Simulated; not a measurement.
## Polymorphs of La5N

Theory: DFT PBE, scalar-relativistic, plane waves, PAW. Settings: cutoff 420 eV, Γ-centred meshes spaced at most about 0.3 Å⁻¹, and about 0.25 Å⁻¹ or finer for metals (2π included), Gaussian smearing. No spin polarisation.

Energies over the elements count from the elements' standard structures at the same level (N₂ as a molecule), with no fitted energy shifts.

Temperature and zero-point effects are left out. The comparison covers the computed candidates alone.

Invented guesses were relaxed alike, and ends that match in structure were merged. ΔE counts from the first row. Coordination counts La atoms around N (those within 1.25 times the shortest such distance or 1.15 times the sum of covalent radii; a plus sign parts nearer from farther groups; the shortest distance is added where it is long for a bond). The ends were matched against large subsets of the Crystallography Open Database and the Materials Project, so a missing match doesn't prove that a structure is unreported.

| # | reached from | type and space group | atoms | Å³/atom | coordination | ΔE (meV/atom) | gap on mesh (eV) | in databases |
| --- | --- | --- | --- | --- | --- | --- | --- | --- |
| 1 | random cell | F-43m (No. 216) | 6 | 41.5 | N 4 | 0 | 0.00 | no match |
| 2 | random cell | P6/mmm (No. 191) | 6 | 50.4 | N 2+6 | 153 | 0.00 | no match |
| 3 | random cell | P6/mmm (No. 191) | 6 | 27.4 | N 14 from 3.4 Å | 420 | 0.00 | no match |
| 4 | ZrCu5 type (F-43m) | F-43m (No. 216) | 6 | 32.1 | N 16 from 3.8 Å | 831 | 0.00 | no match |
| 5 | TbRh5 type (P6/mmm) | P6/mmm (No. 191) | 6 | 33.6 | N 6+12 from 3.5 Å | 1017 | 0.00 | no match |

The lowest: Space group F-43m (No. 216), cubic, a = 9.985 Å. La on a site of symmetry 3m is surrounded by 1 N at 2.31 Å, 3 La at 3.30 Å, 3 La at 3.77 Å and 3 La at 4.12 Å; La on a site of symmetry -43m is surrounded by 12 La at 4.12 Å; around N lie 4 La at 2.31 Å. Its energy over the elements is +0.23 eV/atom. A positive value: parting into the elements would lower its energy. An observed structure of this formula, if there is one, may be missing.

```cif
data_structure
_symmetry_space_group_name_H-M 'F-43m'
_symmetry_Int_Tables_number 216
_cell_length_a 9.9851
_cell_length_b 9.9851
_cell_length_c 9.9851
_cell_angle_alpha 90.000
_cell_angle_beta 90.000
_cell_angle_gamma 90.000
_cell_volume 995.55
loop_
_atom_site_label
_atom_site_type_symbol
_atom_site_symmetry_multiplicity
_atom_site_Wyckoff_symbol
_atom_site_fract_x
_atom_site_fract_y
_atom_site_fract_z
_atom_site_occupancy
La1 La 16 e 0.38333 0.38333 0.11667 1
La2 La 4 d 0.25000 0.25000 0.75000 1
N1 N 4 c 0.25000 0.25000 0.25000 1
```

The second: Space group P6/mmm (No. 191), hexagonal, a = 6.204 Å, c = 9.078 Å. La on a site of symmetry mmm has 2 N at 3.10 Å, 4 La at 3.10 Å and 4 La at 3.79 Å; La on a site of symmetry 6mm is surrounded by 1 N at 2.18 Å, 6 La at 3.79 Å and 1 La at 4.36 Å; N has 2 La at 2.18 Å and 6 La at 3.10 Å. Counting La atoms around N, the first has N 4 and the second has N 2+6. Cells relaxed within their symmetry can be saddle points. Some types were kept out of the candidates beforehand, so the set may lack a known form.
